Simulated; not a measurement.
Input of a run:

Contents of input.yaml:

```yaml
crystal:
  lattice:
    - [1.49905873, 0.86548196, 5.44215524]
    - [-1.49905873, 0.86548196, 5.44215524]
    - [0.0, -1.73096393, 5.44215524]
  atoms:
    - { symbol: Na, position: [0.5, 0.5, 0.5] }
    - { symbol: Cr, position: [0.0, 0.0, 0.0], spin: 3.0 }
    - { symbol: O, position: [0.2667, 0.2667, 0.2667] }
    - { symbol: O, position: [0.7333, 0.7333, 0.7333] }
hamiltonian:
  xc: pbesol
  pseudopotentials: { kind: paw }
magnetization:
  spin_polarized: true
kpoints:
  mp_grid: { grid: [7, 7, 7] }
scf:
  occupations: { method: fermi_dirac, width: 0.05 }
output:
  forces: true
  stress: true
  eigenvalues: true
relax:
  f_tol: 0.01
  max_steps: 40
  cell: { stress_tol: 0.05, p_target: 5.0 }
```

Potentials or basis: built-in PAW.

Command:

```console
$ dft run input.yaml --threads 2 --pin off --max-ram 5632MiB --backend cpu --events-out ev --progress --plain --runs-dir out
```

Estimate the band gap on the k mesh.

1.14 eV, indirect (least direct gap 1.33 eV).

Estimate the space group after relaxing (to 0.05 Å).

R-3m (No. 166).

What does it give for the relaxed volume?

9.78 Å³/atom.

Final structure:
```
CELL_PARAMETERS angstrom
1.47798 0.85331 5.16725
-1.47798 0.85331 5.16725
0.00000 -1.70662 5.16725
ATOMIC_POSITIONS crystal
Na 0.50000 0.50000 0.50000
Cr 0.00000 0.00000 0.00000
O 0.26717 0.26717 0.26717
O 0.73283 0.73283 0.73283
```

Caveat: odd divisions of the mesh miss points on the zone boundary, where band edges often lie, so the gap on the mesh can be too wide; the plane-wave basis is chosen anew once the cell has moved, so the energies of steps on either side of that aren't comparable; the pressure holds a Pulay correction of +0.7 GPa for the finite cutoff; a cell with one magnetic atom can't hold antiferromagnetic order, which such compounds often take; the PAW data sets come from PBE, with cores solved anew for the run's functional, which leaves a small shift of forces and pressure. A k mesh can miss the band edges.

Run time: the PBEsol cell relaxation behind this (4 atoms in its input) took 19 s of wall time on 2 threads of Arm Neoverse V2, with a peak memory of 0.39 GiB. The host was shared, so the time is rough. The program was a development build.
